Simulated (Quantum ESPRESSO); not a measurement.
# AgAu under changes of volume

One of the cells (17.836 Å³/atom); the others are scaled copies at fixed shape and fractional positions:

```xyz
2
Lattice="2.9180 0.0000 0.0000 0.0000 2.9180 0.0000 0.0000 0.0000 4.1895" Properties=species:S:1:pos:R:3 pbc="T T T"
Ag    0.0000    0.0000    0.0000
Au    1.4590    1.4590    2.0948
```

The cell was built by a generator and needn't be a form met in nature.

- Program: Quantum ESPRESSO 7.5
- Functional: PBE
- Potentials or basis: SSSP 1.3 efficiency PBE
- Cutoff: 816 eV
- Density cutoff: 3265 eV
- k mesh: 9 × 9 × 6
- Occupations: fermi-dirac, width 0.05 eV
- Spin: no spin polarisation

```tsv
volume (Å³/atom)	energy over the lowest point (meV/atom)	pressure (GPa)
16.766	23.91	8.0
17.123	9.51	4.8
17.480	1.83	2.0
17.836	0.00	-0.4
18.193	3.28	-2.6
18.550	10.99	-4.4
18.906	?	?
```

Question: What does the run at 18.906 Å³/atom give?

Answer: Energy over the lowest point 22.56 meV/atom; pressure -6.0 GPa.

Worked out: A Birch-Murnaghan fit of order 3 (a polynomial in V^(-2/3)) to the other rows has its minimum at 17.78 Å³/atom with B0 = V·E''(V) = 117 GPa and B' = 5.9 at fixed shape and positions, which overstates the stiffness. It gives 22.53 meV/atom at 18.906 Å³/atom, against the run's 22.56, and -dE/dV = -6.0 GPa, against -6.0.

Energies are extrapolated to zero smearing.

Time and hardware: 7 timed runs behind this (PBE single point; inputs of 2 atoms) took 43 to 46 s of wall time each (median 44 s), on one thread of Arm Neoverse V1. Launch command: `OMP_NUM_THREADS=1 pw.x -in pw.in > pw.out`. The hosts were shared, so the times are rough.
